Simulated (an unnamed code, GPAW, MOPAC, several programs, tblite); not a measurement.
Many methods on one cell: MgSe (honeycomb monolayer)

MgSe (honeycomb monolayer), relaxed with r2SCAN in the unnamed code, was computed with several methods. In-plane lattice: a = 4.281 Å, b = 4.281 Å, γ = 120.0°; thickness between the outer nuclei 0.00 Å. Mg has 3 Se at 2.47 Å; Se has 3 Mg at 2.47 Å. Simulation only: spin-unpolarised, and no claim that this is the phase found in nature.

```cif
data_structure
_symmetry_space_group_name_H-M 'P 1'
_symmetry_Int_Tables_number 1
_cell_length_a 4.2811
_cell_length_b 4.2811
_cell_length_c 24.6000
_cell_angle_alpha 90.000
_cell_angle_beta 90.000
_cell_angle_gamma 120.000
_cell_volume 390.46
loop_
_atom_site_label
_atom_site_type_symbol
_atom_site_fract_x
_atom_site_fract_y
_atom_site_fract_z
_atom_site_occupancy
Mg1 Mg 0.33333 0.66667 0.33333 1
Se1 Se 0.66667 0.33333 0.33333 1
```
Two periodic directions, a and b.

Gaps and times are for a single point on this cell. Times are rough, from shared hosts (Arm Neoverse V2), and each method has its own mesh and cell size. A dagger marks a closed or tiny gap in a crystal that DFT finds insulating: a failure of the method or a wrong SCF state. PM7 (MOPAC): levels, charges or heat of formation failed a check of plausibility, so no values are given. PM6 (MOPAC), PM7 (MOPAC), GFN1-xTB (tblite), GFN2-xTB (tblite) treat a cluster of cells at its zone centre, which samples few k points: where these miss a band edge, the gap comes out too large for that reason alone. Gaps from k meshes are read at a limited set of points (mesh, symmetry points, PBE's band edges), so each method's own least gap may be somewhat smaller. xTB and the PM methods were fitted mostly to molecules, and can miss a solid's gap by electronvolts. Minimal bases can be far off for gaps. GLLB-SC's gap includes the derivative discontinuity. d marks a direct gap, i an indirect one (no mark: not told apart), a dash a value that wasn't computed or didn't pass its checks.

| method | kind | gap (eV) | atoms computed | processor time |
| --- | --- | --- | --- | --- |
| PM7 (MOPAC) | semi-empirical | – | 18 | – |
| PM6 (MOPAC) | semi-empirical | 2.98 | 18 | – |
| GFN1-xTB (tblite) | tight binding | 0.11† | 18 | – |
| GFN2-xTB (tblite) | tight binding | 1.30 | 18 | – |
| light PBE (260 eV and a coarse mesh) | light plane-wave | 2.80 i | 2 | 2.5 s |
| PBE/single zeta (GPAW) | small basis | 2.47 i | 2 | – |
| PBE | semilocal | 2.80 i | 2 | 13 s |
| r2SCAN | semilocal | 3.50 i | 2 | 30 s |
| GLLB-SC (GPAW) | model potential | 6.12 | 2 | – |

Against r2SCAN (3.50 eV) and with closed or daggered gaps left aside, the nearest gap at the points sampled is that of PM6 (MOPAC) (-0.52 eV) and the farthest that of GLLB-SC (GPAW) (+2.62 eV). r2SCAN is only a yardstick of convenience: semilocal gaps usually lie below measured ones, which GLLB-SC and hybrids aim to mend.

Spin-orbit coupling is left out.
